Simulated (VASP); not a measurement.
Crystal: InGaN2.

```
In Ga N
1.0
     3.36700    0.00000    0.00000
    -1.68350    2.91591    0.00000
     0.00000    0.00000   10.88800
In Ga N
2 2 4
Direct
  0.33333 0.66667 0.00000
  0.66667 0.33333 0.25000
  0.33333 0.66667 0.50000
  0.66667 0.33333 0.75000
  0.33333 0.66667 0.18850
  0.33333 0.66667 0.68850
  0.66667 0.33333 0.43850
  0.66667 0.33333 0.93850
```

The cell comes from a database or a generator and needn't be the stable form of this composition.

| Quantity | Value |
| --- | --- |
| Program | VASP 6.6.1 |
| Task | relaxation of cell and atoms |
| Functional | PBE |
| Potentials or basis | VASP PAW PBE potentials, release 64 (In_d, Ga_d, N) |
| Cutoff | 600 eV |
| k mesh | 6 × 6 × 2 |
| Occupations | gaussian, width 0.1 eV |
| Spin | no spin polarisation |

At the start: pressure 9.0 GPa; volume 13.36 Å³/atom.

Where does the relaxation end?

Over 12 steps the energy falls by 89.5 meV/atom and the volume is 13.90 Å³/atom (+4.0 %); space group P3m1 (No. 156, to 0.05 Å).

Step by step:
| step | energy change (eV) | largest force (eV/Å) | pressure (GPa) | volume (Å³) |
| --- | --- | --- | --- | --- |
| 1 | 0.0000 | 2.5138 | 8.96 | 106.90 |
| 2 | -0.3219 | 1.0982 | -6.99 | 118.88 |
| 3 | -0.4021 | 0.9708 | -2.92 | 114.86 |
| 4 | -0.5874 | 0.6553 | -1.59 | 113.16 |
| 5 | -0.6848 | 0.7741 | 0.87 | 110.96 |
| 6 | -0.6993 | 0.5735 | -0.30 | 111.53 |
| 7 | -0.7142 | 0.1225 | -0.06 | 111.29 |
| 8 | -0.7157 | 0.0510 | -0.01 | 111.22 |
| 9 | -0.7157 | 0.0591 | -0.02 | 111.22 |
| 10 | -0.7157 | 0.0739 | -0.04 | 111.20 |
| 11 | -0.7157 | 0.0631 | 0.00 | 111.21 |
| 12 | -0.7160 | 0.0198 | 0.14 | 111.20 |

Final structure:
```
CELL_PARAMETERS angstrom
3.39843 0.00000 0.00000
-1.69921 2.94313 0.00000
0.00000 0.00000 11.11793
ATOMIC_POSITIONS crystal
In 0.33333 0.66667 0.99043
In 0.66667 0.33333 0.26029
Ga 0.33333 0.66667 0.51179
Ga 0.66667 0.33333 0.74197
N 0.33333 0.66667 0.18547
N 0.33333 0.66667 0.68871
N 0.66667 0.33333 0.45825
N 0.66667 0.33333 0.91708
```

Timing: the PBE cell relaxation behind this (8 atoms in its input) took 18 min on one MPI rank of AMD EPYC 7R13 (Zen 3). Launch command: `mpirun -np 1 vasp_std > vasp.out`. The host was shared with other jobs.
